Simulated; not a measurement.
# Zr/AlN/Mg: conductance against the thickness of the layer, part 3 of 7

Aim: the conductance of Zr/AlN/Mg junctions as the barrier thickens. The lower electrode is Zr hcp(0001), the upper one Mg hcp(0001); the barrier is AlN zinc blende(111) (whole bilayers). In the first transport cell, after relaxation, the nearest pair of electrode and barrier is Zr–N at 2.12 Å, along the normal, at the lower face and Mg–Al at 3.18 Å, at a slant, at the upper one. All share a net of side 3.23 Å, which strains the lower electrode by +0.0 %, the upper one by +1.2 % and the barrier by +3.8 %, against typed lattice constants near PBE's. The first steps treat the bulk electrodes alone.

PBE DFT, plane waves, PAW files (the session's first sound run).

So far. Step 4 (Relaxing the interfaces): The largest force component on a free atom ends at 0.0075 eV/Å. At one or more of this run's solves the program warned of density in the dipole ramp over its bound, where dipole, forces and levels can be off.

## (5) Transmission over a wide range of energy

This step: PBE DFT, plane waves, PAW files; ballistic transmission by layer matching between semi-infinite leads.

System of this step: Zr/AlN/Mg. The cell holds 28 atoms: 11 Zr, 3 N, 3 Al and 11 Mg. Its edges and angles: a = 3.230 Å, b = 3.230 Å, c = 76.118 Å, α = 90.0°, β = 90.0°, γ = 120.0°. Regions: left electrode, 11 atoms (11 Zr); barrier, 6 atoms (3 N and 3 Al); right electrode, 11 atoms (11 Mg). Vacuum lies along c.

The relaxed core is set between ideal electrode layers (this cell holds 6 atomic planes between the electrodes; where that differs from the relaxed slab, whole periods were copied in or cut out without a new relaxation), which the solver continues as semi-infinite leads. A wide energy window on a coarse mesh (12×12) shows where the Fermi level lies against the barrier's bands; the projected density of states shows how far the metals' states reach in.

The input, input.yaml:

```yaml
crystal:
  lattice:
    - [3.23, 0.0, 0.0]
    - [-1.615, 2.7972620542, 0.0]
    - [0.0, 0.0, 76.1175101062]
  atoms:
    - { symbol: Zr, position: [0.33333333, 0.66666667, 0.0919630712] }
    - { symbol: Zr, position: [0.0, 0.0, 0.1259788735] }
    - { symbol: Zr, position: [0.33333333, 0.66666667, 0.1599946758] }
    - { symbol: Zr, position: [0.0, 0.0, 0.1940104781] }
    - { symbol: Zr, position: [0.33333333, 0.66666667, 0.2280262805] }
    - { symbol: Zr, position: [0.0, 0.0, 0.2620420828] }
    - { symbol: Zr, position: [0.33333333, 0.66666667, 0.2960578851] }
    - { symbol: Zr, position: [0.0, 0.0, 0.3300736874] }
    - { symbol: Zr, position: [0.33333333, 0.66666667, 0.3640894897] }
    - { symbol: Zr, position: [0.0, 0.0, 0.3981052921] }
    - { symbol: Zr, position: [0.33333333, 0.66666667, 0.4344424301] }
    - { symbol: "N", position: [0.33333333, 0.66666667, 0.4622783969] }
    - { symbol: Al, position: [0.66666667, 0.33333333, 0.4695015777] }
    - { symbol: "N", position: [0.66666667, 0.33333333, 0.4947203108] }
    - { symbol: Al, position: [0.0, 0.0, 0.5024611585] }
    - { symbol: "N", position: [0.0, 0.0, 0.527685949] }
    - { symbol: Al, position: [0.33333333, 0.66666667, 0.5358789081] }
    - { symbol: Mg, position: [0.66666667, 0.33333333, 0.5697936454] }
    - { symbol: Mg, position: [0.33333333, 0.66666667, 0.6039018737] }
    - { symbol: Mg, position: [0.66666667, 0.33333333, 0.6376946576] }
    - { symbol: Mg, position: [0.33333333, 0.66666667, 0.6714874415] }
    - { symbol: Mg, position: [0.66666667, 0.33333333, 0.7052802254] }
    - { symbol: Mg, position: [0.33333333, 0.66666667, 0.7390730093] }
    - { symbol: Mg, position: [0.66666667, 0.33333333, 0.7728657932] }
    - { symbol: Mg, position: [0.33333333, 0.66666667, 0.8066585771] }
    - { symbol: Mg, position: [0.66666667, 0.33333333, 0.840451361] }
    - { symbol: Mg, position: [0.33333333, 0.66666667, 0.8742441449] }
    - { symbol: Mg, position: [0.66666667, 0.33333333, 0.9080369288] }
kpoints:
  mp_grid: { grid: [12, 12, 1] }
scf:
  occupations: { method: fermi_dirac, width: 0.1 }
  max_iter: 150
hamiltonian:
  xc: pbe
output:
  transmission:
    kmesh: [12, 12]
    e_range: [-4, 2]
    de: 0.1
    leads: [[4, 6], [22, 24]]
  dos: { projected: true, e_range: [-6, 5], de: 0.05 }
  write_potential: true
  write_density: true
  volumetric_format: npy
  elf: true
```

Started as:

```sh
dft run input.yaml --threads 4 --pin off --max-ram 12288MiB --backend cpu --events-out ev --progress --plain --runs-dir out
```

Numbers of over 12 decimals in the logs are rounded to 6 here.

What it wrote:

```text
[...]
Crystal: 28 atoms, lattice volume = 687.734 Å³
Basis set: ecut = 420 eV, 13671 PW (Γ)
Bands: 161, of which v1, the nominal top of the filled ones, is band 133 counted from 1 (132 counted from 0)
Symmetry: 6 space group operations
[...]
k-points: 19 of 144 (time reversal used)
[...]
SCF iter   1: F=—  HF=-69954.652551 eV  |F-HF|=—  |Δ(HF+E_count)|=         —  Δρ=6.77e-3  dr2=2.20e2  ethr=1.77e-3  ⟨swp⟩=13.9  Hψ=17195  notcnv=0  defer=1
[...]
SCF iter   9: F=-69954.331066 eV  HF=-69954.331066 eV  |F-HF|=2.48e-8  |Δ(HF+E_count)|=   6.30e-8  Δρ=1.32e-6  dr2=5.43e-8  ethr=3.76e-11  ⟨swp⟩=11.5  Hψ=8418  notcnv=0
SCF 1 converged in 9 iterations: F = -69954.331066 eV  dr2 = 5.43e-8
[...]
transmission: 133 of 1330 steps passed
transmission: 266 of 1330 steps passed
[...]
transmission: 1330 of 1330 steps passed
WARN: The output density's exchange-correlation potential varies sharply where the density is thin. Do not read a vacuum level from v_tot or v_xc, or from such a field of the output density. On a cell that repeats whose density bears no net charge and no dipole along the vacuum's axis use v_es (v_loc + v_h of the components); under efield.dipole_correction with no amplitude use v_es + v_field, which holds any externa [...]
SCF converged after 9 iterations
Free energy (F): -69954.331066 eV
[...]
Internal energy: -69953.718140 eV  (E = F + TS)
E sigma→0 (E₀):  -69954.024603 eV
Entropy (-TS):   -0.612926 eV (-21.890 meV/atom)
Fermi energy:    7.539421 eV
[...]
--- Band table (eV; the first three rows and the last of 19) ---
  k-point 0: bands = [... 129 lower, 7.9828, 8.0993, 8.1409, 8.2852, 8.2852, 8.2907, 8.2907, 8.3049, ... 24 higher]
  k-point 1: bands = [... 129 lower, 7.8087, 7.9628, 7.9919, 8.0174, 8.0370, 8.1268, 8.1390, 8.2071, ... 24 higher]
  k-point 2: bands = [... 129 lower, 7.4367, 7.4846, 7.4980, 7.6328, 7.6915, 7.7312, 7.7421, 7.8891, ... 24 higher]
  k-point 18: bands = [... 129 lower, 7.2861, 7.3040, 7.3951, 7.5104, 7.5155, 7.5418, 7.5444, 7.5560, ... 24 higher]
--- Transmission ---
  basis      : 85 plane waves across, 70 finite elements along
  points     : 19, standing for a mesh of 12 x 12
  energies   : 61 from -4.000000 to 2.000000 eV about the Fermi level, 0.100000 eV apart; the leads are filled to 0.000000 eV, and channels, transmission and decay are at 0.000000 eV
  crystal 0  : Zr2, at the sites [4, 6], period 5.1784 Å, over 25.89 Å; its Hamiltonian steps by up to 68.2 meV: too much for a lead, lay more layers or, if its atoms are ordered, name the step of that order
    offset         : up to 0.0000 Å between an atom of the period and one for which it stands
    channels       : 7.777778e-1 a spin
    conductance    : none, the energies end too early or step too widely for 300 K: set another output.transmission.e_range or a lower de, or, where they end at an eighth of basis.ecutwfc, a higher one
    slowest decay  : 0.0218 /Å at (0.0000, 0.0000)
  crystal 1  : Mg2, at the sites [22, 24], period 5.1444 Å, over 25.72 Å; its Hamiltonian steps by up to 6.6 meV
[...]
channels       : 8.819444e-1 a spin
[...]
slowest decay  : 0.0215 /Å at (0.1667, 0.1667)
  junction   : crystal 0 to crystal 1, 19.35 to 53.10 Å
    transmission   : 1.332926e-3 a spin
[...]
```

The job ended after 3.8 min (4 threads of Arm Neoverse V1, shared host; peak memory 3.7 GiB; 13 min of CPU time).

Numbers from this step:

```yaml
free_energy: -69954.3311 eV
fermi_energy: 7.539 eV
level_to_which_the_leads_are_filled: 0 eV from the Fermi level
transmission_at_the_fermi_level_a_spin_zone_mean: 0.001333
channels_of_the_lower_lead: 0.7778
channels_of_the_upper_lead: 0.8819
potential_step_in_the_lower_lead: 68.2 meV
potential_step_in_the_upper_lead: 6.6 meV
```

One spin. Transmission, zone mean against energy, zero at the Fermi level:

energy (eV), transmission, zone mean and a bar:
```
    -4.00      0.104 #############
    -3.80      0.117 ###############
    -3.70      0.159 ####################
    -3.50      0.115 ###############
    -3.40      0.125 ################
    -3.20      0.235 ##############################
    -3.00      0.204 ##########################
    -2.90      0.204 ##########################
    -2.70      0.170 ######################
    -2.50      0.048 ######
    -2.40      0.030 ####
    -2.20      0.010 #
    -2.10      0.008 #
    -1.90      0.003 
    -1.70      0.003 
    -1.60      0.005 
    -1.40      0.009 #
    -1.20      0.013 ##
    -1.10      0.008 #
    -0.90      0.005 #
    -0.80      0.004 
    -0.60      0.003 
    -0.40      0.002 
    -0.30      0.002 
    -0.10      0.002 
     0.00      0.001 
     0.10      0.001 
     0.20      0.003 
     0.40      0.007 #
     0.50      0.019 ##
     0.60      0.088 ###########
     0.70      0.029 ####
     0.90      0.027 ###
     1.00      0.073 #########
     1.20      0.048 ######
     1.40      0.088 ###########
     1.50      0.069 #########
     1.70      0.027 ###
     1.80      0.026 ###
     2.00      0.008 #
```

One spin. Open channels, zone mean against energy, zero at the Fermi level:

```
energy (eV)  lower lead  upper lead
      -4.00       0.257       0.590
      -3.80       0.257       0.590
      -3.60       0.299       0.590
      -3.40       0.382       0.632
      -3.20       0.424       0.674
      -3.00       0.549       0.757
      -2.80       0.833       0.757
      -2.60       0.792       0.840
      -2.30       0.958       0.840
      -2.10       0.729       0.882
      -1.90       0.785       0.965
      -1.70       0.576        1.05
      -1.50       0.743        1.04
      -1.30       0.868           1
      -1.10       0.993        1.04
      -0.90        1.52        1.01
      -0.70        1.44       0.757
      -0.50        1.06       0.924
      -0.30       0.354       0.840
      -0.10       0.625       0.840
       0.00       0.778       0.882
       0.10           1       0.924
       0.30        1.31       0.896
       0.60        1.26        1.23
       0.80        1.38        1.35
       1.00        1.31        1.23
       1.20        1.06        1.23
       1.40        1.43        1.27
       1.60        1.19        1.34
       1.80        1.08        1.30
       2.00       0.993        1.34
```

Transmission over k1 and k2. At 0.0000 eV from the Fermi level.

Ten even steps from '0' (0.00 × 1e-2) to '9' (1.25 × 1e-2):
```
000000004004
000000000000
000000000000
000019100004
000098890000
000018081000
000009889000
040000191000
000000000000
000000000000
040040000000
000000000000
```
Columns: k1 (b1) from -0.5 to 0.417; rows upwards: k2 (b2) from -0.5 to 0.417.

Open channels of the lower lead over k1 and k2. At 0.0000 eV from the Fermi level.

Ten even steps from '_' (0.00) to '@' (2.00):
```
________________@@@@@@@@
@@______________@@@@@@@@
@@________________@@@@@@
@@______@@@@@@______@@@@
________@@@@@@@@________
________@@@@__@@@@______
__________@@@@@@@@______
@@@@@@______@@@@@@______
@@@@@@@@________________
@@@@@@@@@@______________
__@@@@@@@@______________
____@@@@@@______@@@@@@__
```
Columns: k1 (b1) from -0.5 to 0.417; rows upwards: k2 (b2) from -0.5 to 0.417.

Open channels of the upper lead over k1 and k2. At 0.0000 eV from the Fermi level.

Values, 12 rows by 12 columns:
```
2.00 0.00 1.00 1.00 1.00 1.00 0.00 2.00 2.00 0.00 0.00 2.00
0.00 1.00 1.00 1.00 0.00 1.00 1.00 1.00 0.00 0.00 3.00 0.00
1.00 1.00 1.00 0.00 1.00 1.00 0.00 1.00 1.00 1.00 0.00 0.00
0.00 1.00 0.00 1.00 1.00 1.00 1.00 1.00 0.00 1.00 0.00 2.00
2.00 1.00 1.00 1.00 1.00 1.00 1.00 1.00 1.00 1.00 1.00 2.00
2.00 0.00 1.00 0.00 1.00 1.00 1.00 1.00 1.00 0.00 1.00 0.00
2.00 2.00 1.00 1.00 1.00 1.00 1.00 1.00 1.00 1.00 1.00 1.00
0.00 2.00 0.00 1.00 0.00 1.00 1.00 1.00 1.00 1.00 0.00 1.00
1.00 0.00 0.00 1.00 1.00 1.00 0.00 1.00 1.00 0.00 1.00 1.00
0.00 0.00 3.00 0.00 0.00 1.00 1.00 1.00 0.00 1.00 1.00 1.00
2.00 2.00 0.00 0.00 2.00 2.00 0.00 1.00 1.00 1.00 1.00 0.00
2.00 2.00 0.00 1.00 0.00 2.00 2.00 2.00 0.00 1.00 0.00 2.00
```
Columns: k1 (b1) from -0.5 to 0.417; rows upwards: k2 (b2) from -0.5 to 0.417.

Projected DOS an atom over height of the atomic layer and energy from the Fermi level. Layers: Zr Zr Zr Zr Zr Zr Zr Zr Zr Zr Zr N Al N Al N Al Mg Mg Mg Mg Mg Mg Mg Mg Mg Mg Mg; projections on atoms miss part of the total, and the computed bands can run out at the top of the range; a column is the mean of 2 neighbouring layers, the last of those left over.

Ten even steps from '_' (0.00 states/eV) to '@' (2.00 states/eV), each cell a mean:
```
**##%%%%##::________________
%%@@@@@@@@++____..__________
%%######%%++____..__________
@@%%@@@@##--____....________
##++======--________________
**======**::____..__________
##%%%%##%%::________________
####**##**::____..________..
====++++++..____..__........
++++++++**::____............
**********--____............
++++++++++::______..........
--++++++==::::..............
..::::::::--==--............
..........++==--............
__________======............
__________======............
__________::::::............
__________::..::............
__________::::::__........__
__________::::..____________
____________....____________
```
Columns: height of the atomic layer (Å) from 8.29 to 67.8 (not evenly spaced); rows upwards: energy from the Fermi level (eV) from -6 to 1.55.

Valence density in the ca plane at fractional y = 0.667, with atoms of Zr and N and Al and Mg within 0.2 Å of it. It is the smooth field of the valence electrons, not physical close to the nuclei.

Values in e/Å³, 5 rows by 16 columns, each cell a mean:
```
0.2 0.2 0.2 0.2 0.6 0.2 0.2 0.2 0.1 0.2 0.1 0.4 0.3 0.2 0.4 0.1
0.2 0.4 0.3 0.2 0.4 0.2 0.3 0.4 0.2 0.4 0.2 0.3 0.3 0.2 0.3 0.1
0.3 2.6 1.7 0.2 0.2 0.2 1.5 2.7 0.8 2.0 0.2 0.1 0.1 0.1 0.1 0.1
0.3 3.1 2.2 0.2 0.2 0.2 2.0 3.2 1.2 2.7 0.3 0.1 0.1 0.1 0.1 0.1
0.2 1.0 0.6 0.2 0.3 0.2 0.6 1.1 0.3 0.7 0.2 0.2 0.2 0.1 0.3 0.2
```
Columns run along c (16.0 Å, from fractional 0.34 to 0.55 of the cell), rows up along a (3.2 Å). Atoms in or near the plane, at fractional coordinates: Zr at (0.36, 0.33), Zr at (0.43, 0.33), N at (0.46, 0.33), Al at (0.54, 0.33).

Electrostatic potential energy in the ca plane at fractional y = 0.667, with atoms of Zr and N and Al and Mg within 0.2 Å of it. With pseudopotentials it is smooth inside the atoms' cores, unlike the true potential.

Ten even steps from '0' (-35 eV) to '9' (10 eV), each cell a mean:
```
99987789998778999999999988889999999999888899
99987789998778999999999988789999999999887899
99988889999888999888899998889999888999988899
79756899999999998655689999999987435899999999
67200799999999997577569999999984001689999999
67100699999999987577569999999984000689999999
78635899999999998655579999999987324799999999
89988899999888999877899998899998878999988999
```
Columns run along c (16.0 Å, from fractional 0.45 to 0.66 of the cell; values clipped at the 3rd and 97th percentile), rows up along a (3.2 Å). Atoms in or near the plane, at fractional coordinates: N at (0.46, 0.33), Al at (0.54, 0.33), Mg at (0.60, 0.33).

ELF in the ca plane at fractional y = 0.667, with atoms of Zr and N and Al and Mg within 0.2 Å of it. It is the smooth field of the valence electrons, not physical close to the nuclei.

Ten even steps from '0' (0.03) to '9' (0.83), each cell a mean:
```
13422224311442124322211123321368997224787522
13432234411452125432221122211368997224787522
23223322221221133123310367862136775213677534
42268862244333431378851699994101332112443137
62596595257777631795683884796100000001100019
62595496268777631794594883696100000001100019
42279973244434431388962699995101221002332128
22124421221221232125410378872125674113677534
```
Columns run along c (16.0 Å, from fractional 0.34 to 0.55 of the cell), rows up along a (3.2 Å). Atoms in or near the plane, at fractional coordinates: Zr at (0.36, 0.33), Zr at (0.43, 0.33), N at (0.46, 0.33), Al at (0.54, 0.33).

At the Fermi level the transmission is 0.0013, as a zone mean for one spin on this coarse mesh. At the Fermi level the layers of this cell's barrier hold from 0.015 to 0.15 states an eV and atom. In the worse lead the potential repeats within 68 meV, which the program flags as too much for a lead, so G carries that doubt.

[end of part 3 of 7]

[Logs are printed without paths, hosts, clocks, repeated set-up lines and the standing remarks that a program may print on its own settings, such as how far it seeks lower states.]

[Hosts, paths, dates, database ids (printed as entryN), source tags and the programs' standing remarks are cut or masked in the printed files.]
